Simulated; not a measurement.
Structures of Sr₃Ir: which is lowest?

Plane-wave DFT with scalar-relativistic PAW potentials, cutoff 420 eV, Γ-centred meshes chosen by cell and gap, Gaussian smearing with energies taken to zero width. Every cell was relaxed (cell and atoms) in a run of its own, within the symmetry of its start. Functional: PBE.

Relaxed structures (starts from databases or built by putting these elements on another compound's sites):
A. Pm-3n, 8 atoms in the computed cell, a = 6.360 Å; sites (symmetry × multiplicity) Sr -4m.2 × 6, Ir m-3. × 2; start: built
B. Pm-3m, 4 atoms in the computed cell, a = 5.023 Å; sites (symmetry × multiplicity) Sr 4/mm.m × 3, Ir m-3m × 1; start: built

Task: Rank them by energy. Could pressure change the order?

Result:
| structure | group | E − E(lowest) (meV/atom) | V (Å³/atom) | gap on mesh (eV) |
| --- | --- | --- | --- | --- |
| B | Pm-3m | 0.0 | 31.68 | 0.00 |
| A | Pm-3n | 61 | 32.16 | 0.00 |

B is lowest, 61 meV/atom under A. The lowest is also the densest of these, so pressure wouldn't bring one of the others in at first order. Other structures may lie lower than all of these, and vibrations aren't counted.

Spin-orbit coupling is left out, which matters for the bands of heavy elements.

Of two timed runs behind this (PBE cell relaxation; inputs of 4 to 8 atoms), the shorter took 52 s of wall time and the longer 56 s, on one thread of Intel Xeon Platinum 8259CL (Skylake/Cascade Lake). The hosts were shared, so the times are rough. The program was a development build.
